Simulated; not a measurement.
## CaMgAsO4F — 75As NMR of the central transition

Cell: a COD entry, its atoms then relaxed with PBE in this cell.

Space group C2/c (No. 15); a = 6.6880, b = 8.9440, c = 7.0446 Å, β = 113.15°.

```
site  Wyckoff  site symmetry       x       y       z
  Ca       4e              2  0.5000  0.1662  0.7500
  Mg       4a             -1  0.5000  0.5000  0.4999
  As       4e              2  0.5000  0.8208  0.7499
  O7       8f              1  0.6781  0.9383  0.9272
  O9       8f              1  0.3836  0.2860  0.3800
   F       4e              2  0.5000  0.4167  0.7499
```

One atom of each set is listed; the run and its k-mesh use a cell of 16 atoms with edges of 5.58, 5.58, 7.04 Å.

Computed with an electronic-structure code: DFT, r2SCAN, plane waves and PAW, scalar-relativistic, 500 eV cutoff, Γ-centred 5×5×4 k-points, Fermi–Dirac smearing 0.02 eV.

75As has I = 3/2 and Q = 311.0 mb (Pyykkö 2018); at 35.2 T its Larmor frequency is ν₀ = 257.5 MHz. Only the quadrupole interaction is simulated: positions count from each site's isotropic chemical shift, and J coupling is left out, as are shift anisotropy and dipolar coupling, which fast spinning averages.

Task: Give C_Q, η, the quadrupolar product P_Q = |C_Q|(1 + η²/3)^½, the second-order isotropic shift and the breadth of the pattern (fast magic-angle spinning) for each As site.

Result: 

```
site    first shell  C_Q (MHz)     η  P_Q (MHz)  δ_QIS (ppm)  breadth (kHz)
  As  4 O at 1.71 Å       11.1  0.67       11.9        -53.7           31.8
```

δ_QIS = −(ν_Q²/30ν₀²)[I(I+1) − 3/4](1 + η²/3) × 10⁶ ppm with ν_Q = 3|C_Q|/[2I(2I−1)]; it falls as 1/B₀² in ppm, and the breadth as 1/B₀ in kHz.

The broadest static pattern spans 101 kHz. The table holds for spinning faster than that; slower spinning leaves sidebands.

The largest force is 0.6 eV/Å, so the atoms aren't at the calculated equilibrium and relaxing them would move these values.

The run behind this (16 atoms in its input) took 2.1 min (wall time) on one thread of Arm Neoverse V2. The command was `dft run input.yaml --threads 1 --pin off --max-ram 3072MiB --backend cpu --events-out ev --progress --plain --runs-dir out`. The host was shared, and the program was a development build.
